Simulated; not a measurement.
Trial structures of Mg₅Te₂: starts and ends

Theory: DFT PBE, scalar-relativistic, plane waves, PAW. All cells share a 420 eV cutoff and Γ-centred k meshes spaced about 0.3 Å⁻¹ or finer (0.25 for metals, 2π included). No spin polarisation in the final relaxations.

Each guess was relaxed in cell and atoms at zero pressure, within the symmetry of its start. All energies are static (0 K, no zero-point motion). Coordination counts Mg atoms around Te (those within 1.25 times the shortest such distance or 1.15 times the sum of covalent radii; a plus sign parts nearer from farther groups; a slash parts the counts of unlike sites).

```csv
guess,made from,start group,V start (Å³/atom),end group,V end (Å³/atom),coordination at the end,gap on mesh (eV),E over the lowest end (meV/atom)
1,random cell,P4/mmm,22.9,?,?,?,?,?
2,random cell,R3m,26.9,R3m,26.1,Te 7/3+6,0,36
3,random cell,P4/mmm,24.1,P4/mmm,26.0,Te 8/12,0,37
4,a cell proposed by chemical analogy,P-3m1,21.0,P-3m1,27.6,Te 6+1,0,0
5,a cell proposed by chemical analogy,R-3m,21.0,R-3m,27.7,Te 6,0,5
6,random cell,R-3m,24.8,R-3m,25.7,Te 8/6+6,0,44
```

Guess 1 as it starts:

```
Mg Te
1.0
     5.12449    0.00000    0.00000
     0.00000    5.12449    0.00000
     0.00000    0.00000    6.10689
Mg Te
5 2
Direct
  0.73728 0.73728 0.00000
  0.26272 0.26272 0.00000
  0.26272 0.73728 0.00000
  0.73728 0.26272 0.00000
  0.50000 0.50000 0.50000
  0.50000 0.00000 0.50000
  0.00000 0.50000 0.50000
```

Question: Fill in the missing row: what does this guess relax into, and where does it rank?

Answer: It ends in space group P4/mmm (No. 123), with a = 6.363 Å, c = 4.503 Å, 26.0 Å³/atom and no gap. It lies 60 meV/atom over the lowest end, above guess 6 and so the highest of the set. Counting Mg atoms around Te, this end has Te 10 and the lowest (guess 4) has Te 6+1.

```
CELL_PARAMETERS angstrom
6.36307 0.00000 0.00000
0.00000 6.36307 0.00000
0.00000 0.00000 4.50266
ATOMIC_POSITIONS crystal
Mg 0.75851 0.75851 0.00000
Mg 0.24149 0.24149 0.00000
Mg 0.24149 0.75851 0.00000
Mg 0.75851 0.24149 0.00000
Mg 0.50000 0.50000 0.50000
Te 0.50000 0.00000 0.50000
Te 0.00000 0.50000 0.50000
```

Formation energies are uncorrected and refer to the elements' standard structures at the same level.

Question: Is the lowest end bound against the elements?

Answer: Yes: its formation energy is −0.27 eV/atom. Whether it is stable depends on the other phases of the system, which aren't compared here.

For metals, differences of a few meV/atom aren't resolved. Spin–orbit coupling, which can matter for Te, is left out. The reference form of Te is held partly by dispersion forces, which this level lacks. Cells relaxed within their symmetry can be saddle points. A lower structure may well exist outside this small set. Some candidate types were left out of the draw beforehand, so a known form may be missing.

Cost: 12 of the runs behind this (PBE cell relaxation; inputs of 7 atoms) took 33 s to 12 min of wall time each (median 83 s), on one thread of Intel Xeon at 2.7 GHz. Launch command: `dft run input.yaml --threads 1 --pin off --max-ram 2560MiB --backend cpu --events-out ev --progress --plain --runs-dir out`. The hosts were shared, so the times are rough. The program was a development build.
